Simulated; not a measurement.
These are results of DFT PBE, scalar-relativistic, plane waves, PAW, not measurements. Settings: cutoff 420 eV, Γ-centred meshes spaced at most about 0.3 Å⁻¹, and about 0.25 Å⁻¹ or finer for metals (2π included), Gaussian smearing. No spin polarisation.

Each guess is relaxed in cell and atoms at zero pressure, on a coarse mesh first where it starts far from rest and then on a converged one. The steps can't lower the symmetry of the start, but it can rise. Energies are static (0 K, no zero-point motion).

Two unrelaxed guesses for Ga2AsP:

A.

```xyz
4
Lattice="3.4393 0.0000 0.0000 -1.7197 2.9785 0.0000 0.0000 0.0000 8.7123" Properties=species:S:1:pos:R:3 pbc="T T T"
Ga    1.7197    0.9928    6.9832
Ga    1.7197    0.9928    1.7290
P     0.0000    0.0000    4.3561
As    1.7197    0.9928    0.0000
```

B.

```xyz
4
Lattice="3.8547 0.0000 0.0000 0.0000 3.8547 0.0000 0.0000 0.0000 5.4514" Properties=species:S:1:pos:R:3 pbc="T T T"
Ga    1.9274    0.0000    4.0886
Ga    0.0000    1.9274    1.3629
P     0.0000    0.0000    2.7257
As    1.9274    1.9274    0.0000
```

Question: Which guess leads to the lower structure, and by how much?

Answer: B ends lower, by 0.65 eV/atom. A: P-6m2 at 22.3 Å³/atom → P-6m2 at 18.1 Å³/atom; B: P-4m2 at 20.3 Å³/atom → P-4m2 at 22.2 Å³/atom. Counting As or P atoms around Ga (for each partner element, those within 1.25 times its shortest distance or 1.15 times the sum of covalent radii, where it is the nearest in units of that sum or under 1.3), the end of A and the end of B both have Ga 4. End of A. Conventional cell: a = 2.852 Å, c = 10.262 Å. Around Ga lie 1 As at 2.75 Å, 6 Ga at 2.85 Å and 3 P at 2.90 Å; P is surrounded by 6 P at 2.85 Å and 6 Ga at 2.90 Å; As is surrounded by 2 Ga at 2.75 Å and 6 As at 2.85 Å. End of B. Conventional cell: a = 3.976 Å, c = 5.625 Å. Ga is surrounded by 2 P at 2.41 Å and 2 As at 2.46 Å; P has 4 Ga at 2.41 Å; As has 4 Ga at 2.46 Å.

Cells without such a test can be saddle points. Shaken at random and relaxed again, the end of B came back.
